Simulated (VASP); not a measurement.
Set up this calculation in VASP 6.6.1, as the native input.

* Task: density of states
* Functional: PBE
* Potentials or basis: VASP PAW PBE potentials, release 64 (Al, Ga_d, N)
* Cutoff: 520 eV
* k mesh: 10 × 10 × 6
* Occupations: gaussian, width 0.03 eV
* Spin: no spin polarisation
* k mesh for the DOS: 15 × 15 × 9
* Occupations for the DOS: tetrahedron
* Further INCAR settings: ALGO = Fast; EDIFF = 1e-07; NBANDS = 21

The system is AlGaN2.

```
Al Ga N
1.0
     3.17147    0.00000    0.00000
    -1.58573    2.74657    0.00000
     0.00000    0.00000    5.14287
Al Ga N
1 1 2
Direct
  0.00000 0.00000 0.99982
  0.33333 0.66667 0.50180
  0.00000 0.00000 0.37077
  0.33333 0.66667 0.88754
```

The cell was built by a generator and needn't be a form met in nature.

These files were run (other wordings do the same):

POSCAR

```
AlGaN2                                  
1.0
    3.1714672389      0.0000000000      0.0000000000
   -1.5857336195      2.7465711980      0.0000000000
    0.0000000000     -0.0000000000      5.1428688820
  Al              Ga              N             
     1     1     2
Direct
     1.0000000000000000    0.0000000000000000    0.9998190953155922
     0.3333333300000021    0.6666666699999979    0.5018049408506248
     1.0000000000000000    0.0000000000000000    0.3707716078801739
     0.3333333300000021    0.6666666699999979    0.8875420059535998
```

INCAR.step1

```
  ALGO = Fast
  EDIFF = 1E-7
  ENCUT = 520
  GGA = PE
  ISIF = 2
  ISMEAR = 0
  KPAR = 8
  LASPH = T
  LCHARG = T
  LREAL = F
  LWAVE = F
  NBANDS = 21
  NELM = 80
  PREC = Accurate
  SIGMA = 0.03
```

KPOINTS.step1

```
k-points
0
Gamma
  10 10 6
```

INCAR.step2

```
  ALGO = Fast
  EDIFF = 1E-7
  ENCUT = 520
  GGA = PE
  ICHARG = 11
  ISIF = 2
  ISMEAR = -5
  KPAR = 8
  LASPH = T
  LCHARG = F
  LORBIT = 11
  LREAL = F
  LWAVE = F
  NBANDS = 21
  NEDOS = 2001
  NELM = 80
  PREC = Accurate
  SIGMA = 0.03
```

KPOINTS.step2

```
k-points
0
Gamma
  15 15 9
```

Potentials or basis: VASP PAW PBE potentials, release 64 (Al, Ga_d, N).

Launch:

```console
$ cat potpaw_PBE.64/Al/POTCAR potpaw_PBE.64/Ga_d/POTCAR potpaw_PBE.64/N/POTCAR > POTCAR
$ cp INCAR.step1 INCAR
$ cp KPOINTS.step1 KPOINTS
$ mpirun -np 8 vasp_std > vasp.out
$ cp INCAR.step2 INCAR
$ cp KPOINTS.step2 KPOINTS
$ mpirun -np 8 vasp_std > vasp.out
```

It gave:

```
Valence electrons inside the program's atomic spheres : Al 0.79; Ga 11.85; N 3.77, 3.80
```

Run time: 40 s on 8 MPI ranks on Intel(R) Xeon(R) Platinum 8488C (Sapphire Rapids) (shared host), peak memory 0.3 GiB a rank.
